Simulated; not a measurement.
Theory: DFT PBE, scalar-relativistic, plane waves, PAW. All cells share a 420 eV cutoff and Γ-centred k meshes spaced at most about 0.3 Å⁻¹ (about 0.25 or finer for metals, 2π included). Spin is collinear in cells that carry moments; the others ran without spin or lost their moments.

All energies are static (0 K, no zero-point motion).

Compare these two cells of V3Se4F, each relaxed at this level.

1. (parallel moments up to 1.8 μB, with smaller opposite ones on Se)

```cif
data_structure
_symmetry_space_group_name_H-M 'P-3m1'
_symmetry_Int_Tables_number 164
_cell_length_a 4.0218
_cell_length_b 4.0218
_cell_length_c 10.6693
_cell_angle_alpha 90.000
_cell_angle_beta 90.000
_cell_angle_gamma 120.000
_cell_volume 149.45
loop_
_atom_site_label
_atom_site_type_symbol
_atom_site_symmetry_multiplicity
_atom_site_Wyckoff_symbol
_atom_site_fract_x
_atom_site_fract_y
_atom_site_fract_z
_atom_site_occupancy
V1 V 1 b 0.00000 0.00000 0.50000 1
V2 V 2 c 0.00000 0.00000 0.20741 1
Se1 Se 2 d 0.33333 0.66667 0.37629 1
Se2 Se 2 d 0.33333 0.66667 0.85777 1
F1 F 1 a 0.00000 0.00000 0.00000 1
```

2. (no moments)

```cif
data_structure
_symmetry_space_group_name_H-M 'P-3m1'
_symmetry_Int_Tables_number 164
_cell_length_a 4.1942
_cell_length_b 4.1942
_cell_length_c 9.0835
_cell_angle_alpha 90.000
_cell_angle_beta 90.000
_cell_angle_gamma 120.000
_cell_volume 138.38
loop_
_atom_site_label
_atom_site_type_symbol
_atom_site_symmetry_multiplicity
_atom_site_Wyckoff_symbol
_atom_site_fract_x
_atom_site_fract_y
_atom_site_fract_z
_atom_site_occupancy
V1 V 1 b 0.00000 0.00000 0.50000 1
V2 V 2 c 0.00000 0.00000 0.23074 1
Se1 Se 2 d 0.33333 0.66667 0.83424 1
Se2 Se 2 d 0.33333 0.66667 0.38702 1
F1 F 1 a 0.00000 0.00000 0.00000 1
```

Question: Which magnetic state is lower, and by how much?

Answer: Cell 1 is lower, by 60 meV/atom. The two are one arrangement of atoms in two magnetic states, so this is the energy between those states, with the strain that each brings. Cell 1 has space group P-3m1 (No. 164), 18.7 Å³/atom and no gap on its mesh; cell 2 has space group P-3m1 (No. 164), 17.3 Å³/atom and no gap. The lower one is the more open, so pressure narrows the difference. In cell 1, V on a site of symmetry -3m is surrounded by 6 Se at 2.67 Å and 2 V at 3.12 Å; around Se on its first site lie 3 V at 2.67 Å and 3 V at 2.94 Å; F has 2 V at 2.21 Å and 6 Se at 2.77 Å; 2 more sites not described. In cell 2, V on a site of symmetry -3m is surrounded by 2 V at 2.45 Å and 6 Se at 2.63 Å; Se on its first site has 3 V at 2.49 Å, 3 F at 2.85 Å and 3 Se at 3.15 Å; around F lie 2 V at 2.10 Å and 6 Se at 2.85 Å; 2 more sites not described. Both come from invented guesses.

No Hubbard U is applied to the 3d shell of V. The magnetic state reached may not be the lowest.
